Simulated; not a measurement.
## LuSi2Ru2 with scf.occupations.width, scf.occupations.method, scf.n_extra_bands, scf.mixing.preconditioner changed

Computed with a plane-wave PAW code (scalar-relativistic, PAW set soft_2): PBE, no spin polarisation, 420 eV cutoff, k-mesh 3×3×3. These are the settings of the reference run.

Cell:

```
cell
1.0
    -6.2353   -2.0784   -4.7391
     2.0784   -6.2353    4.7391
    -2.0784    6.2353    4.7391
Lu Ru Si
5 10 10
Direct
  0.8000 0.6000 0.2000
  0.6000 0.2000 0.4000
  0.4000 0.8000 0.6000
  0.0000 0.0000 0.0000
  0.2000 0.4000 0.8000
  0.7000 0.6500 0.5500
  0.5000 0.2500 0.7500
  0.3000 0.8500 0.9500
  0.9000 0.0500 0.3500
  0.1000 0.4500 0.1500
  0.5000 0.7500 0.2500
  0.3000 0.3500 0.4500
  0.1000 0.9500 0.6500
  0.7000 0.1500 0.0500
  0.9000 0.5500 0.8500
  0.4000 0.1701 0.9701
  0.2000 0.7701 0.1701
  0.0000 0.3701 0.3701
  0.6000 0.5701 0.7701
  0.8000 0.9701 0.5701
  0.4000 0.4299 0.2299
  0.2000 0.0299 0.4299
  0.0000 0.6299 0.6299
  0.6000 0.8299 0.0299
  0.8000 0.2299 0.8299
```

The reference run of this cell is solved again as a single point with these keys changed:

| key | reference run | changed run |
| --- | --- | --- |
| scf.occupations.width | 0.05 | not typed |
| scf.occupations.method | gaussian | tetrahedron |
| scf.n_extra_bands | not typed | 4 |
| scf.mixing.preconditioner | not typed | kerker_dos |

Question: How does the changed run end?

Answer: 

| quantity | reference run | changed run |
| --- | --- | --- |
| energy, changed less reference (meV an atom) | 0 | 0.4 |
| pressure (GPa) | 0.0 | 0.0 |
| largest force (eV/Å) | 0.04 | 0.04 |
| gap on the mesh (eV) | 0.00 | 0.00 |

The results hardly move, so these settings together matter little here. It took 9 iterations from the trained starting density.

Caveats: a single point, atoms not relaxed again; the program warns that forces and stress by tetrahedra needn't match the slope of the energy.

Cost: 3 timed runs behind this (inputs of 5 to 25 atoms) needed 6 to 34 s of wall time each, on 8 threads of Arm Neoverse V2. For example: PBE single point (25 atoms), 6.2 s; PBE cell relaxation (5 atoms), 34 s. Launch command: `dft run input.yaml --threads 8 --pin off --max-ram 14336MiB --backend cpu --events-out ev --progress --plain --runs-dir out`. Each time covers all that its run computed. The hosts were shared, so the times are rough. The program was a development build.
